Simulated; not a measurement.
# GeSe: the cost of one run

Computed with an electronic-structure code (DFT PBE+D3(BJ), scalar-relativistic, plane waves, PAW, and further levels as typed in the inputs, unless a step's input says otherwise).

### 1 The structure to begin with

Symmetry: P2_1/m, No. 11, monoclinic system. The conventional cell has a = 4.380 Å, b = 3.830 Å, c = 34.969 Å, α = 90.00°, β = 90.00°, γ = 90.00°. Ge (site symmetry m) is surrounded by 3 Se at 2.54 to 2.59 Å. Se (site symmetry m) has 3 Ge at 2.54 to 2.59 Å as nearest neighbours.

Structure file:

```
CELL_PARAMETERS angstrom
3.83000 0.00000 0.00000
0.00000 4.38000 0.00000
0.00000 0.00000 34.96882
ATOMIC_POSITIONS crystal
Ge 0.75000 0.89400 0.22878
Se 0.25000 0.50300 0.23711
Se 0.75000 0.00300 0.30005
Ge 0.25000 0.39400 0.30838
Ge 0.75000 0.60600 0.38306
Se 0.25000 0.99700 0.39139
Se 0.75000 0.49700 0.45433
Ge 0.25000 0.10600 0.46266
Ge 0.75000 0.89400 0.53734
Se 0.25000 0.50300 0.54567
Se 0.75000 0.00300 0.60861
Ge 0.25000 0.39400 0.61694
Ge 0.75000 0.60600 0.69162
Se 0.25000 0.99700 0.69995
Se 0.75000 0.49700 0.76289
Ge 0.25000 0.10600 0.77122
```

### 2 Relaxing the atoms: Ge8Se8 slab, no spin

input.yaml

```yaml
crystal:
  lattice:
    - [3.83, 0.0, 0.0]
    - [0.0, 4.38, 0.0]
    - [0.0, 0.0, 34.96882]
  atoms:
    - { symbol: Ge, position: [0.75, 0.894, 0.2287752346] }
    - { symbol: Se, position: [0.25, 0.503, 0.2371063708] }
    - { symbol: Se, position: [0.75, 0.003, 0.3000527327] }
    - { symbol: Ge, position: [0.25, 0.394, 0.3083838688] }
    - { symbol: Ge, position: [0.75, 0.606, 0.3830555335] }
    - { symbol: Se, position: [0.25, 0.997, 0.3913866696] }
    - { symbol: Se, position: [0.75, 0.497, 0.4543330315] }
    - { symbol: Ge, position: [0.25, 0.106, 0.4626641677] }
    - { symbol: Ge, position: [0.75, 0.894, 0.5373358323] }
    - { symbol: Se, position: [0.25, 0.503, 0.5456669685] }
    - { symbol: Se, position: [0.75, 0.003, 0.6086133304] }
    - { symbol: Ge, position: [0.25, 0.394, 0.6169444665] }
    - { symbol: Ge, position: [0.75, 0.606, 0.6916161312] }
    - { symbol: Se, position: [0.25, 0.997, 0.6999472673] }
    - { symbol: Se, position: [0.75, 0.497, 0.7628936292] }
    - { symbol: Ge, position: [0.25, 0.106, 0.7712247654] }
scf:
  occupations: { method: gaussian, width: 0.02 }
output:
  forces: true
  stress: false
  write_density: true
  write_potential: true
  elf: true
  volumetric_format: npy
kpoints:
  mp_grid: { grid: [8, 8, 1] }
hamiltonian:
  xc: pbe
  dispersion: d3bj
relax:
  f_tol: 0.01
  max_steps: 120
```

Run with:

```console
> dft run input.yaml --threads 4 --pin off --max-ram 11264MiB --backend cpu --events-out ev --progress --plain --runs-dir out
```

Q: Estimate wall time and peak memory on 4 threads of Arm Neoverse V2, shared host.

About 3.4 min, with a peak of 2.9 GiB.
